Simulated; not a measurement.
**Na, simple cubic: geometry optimisation**

Computed with an electronic-structure code, DFT, BLYP, plane waves (420 eV) with PAW, scalar-relativistic. The PAW files were generated under PBE, with cores re-solved for the functional.

k-point mesh 9×9×9, Fermi-Dirac smearing 0.1 eV, no spin polarisation. Cell and atoms relax.

Starting structure:

```xyz
1
Lattice="3.4405 0.0000 0.0000 0.0000 3.4405 0.0000 0.0000 0.0000 3.4405" Properties=species:S:1:pos:R:3 pbc="T T T"
Na    0.0000    0.0000    0.0000
```

**Question.** What cell does the relaxation end in?

**Answer.** Pm-3m with a = 3.463 Å; 41.53 Å³ per atom against 40.73 at the start (2.0 %).

**Question.** How much energy does the relaxation gain?

**Answer.** 0.3 meV per atom.

Path of the relaxation (the plane waves are chosen anew near the end, which can shift the energy a little):

| step | E − E(final) (meV/atom) | V (Å³/atom) | P (GPa) | max force (eV/Å) |
| --- | --- | --- | --- | --- |
| 0 | 0.25 | 40.726 | 0.10 | 0.000 |
| 1 | 0.19 | 40.845 | 0.09 | 0.000 |
| 2 | 0.01 | 41.529 | 0.00 | 0.000 |
| 3 | 0.00 | 41.529 | 0.00 | 0.000 |

Time and hardware: the BLYP relaxation behind this took 1 s on 2 threads of Intel Xeon 6975P-C (Granite Rapids). The host was shared, so the time is rough. The program was a development build.
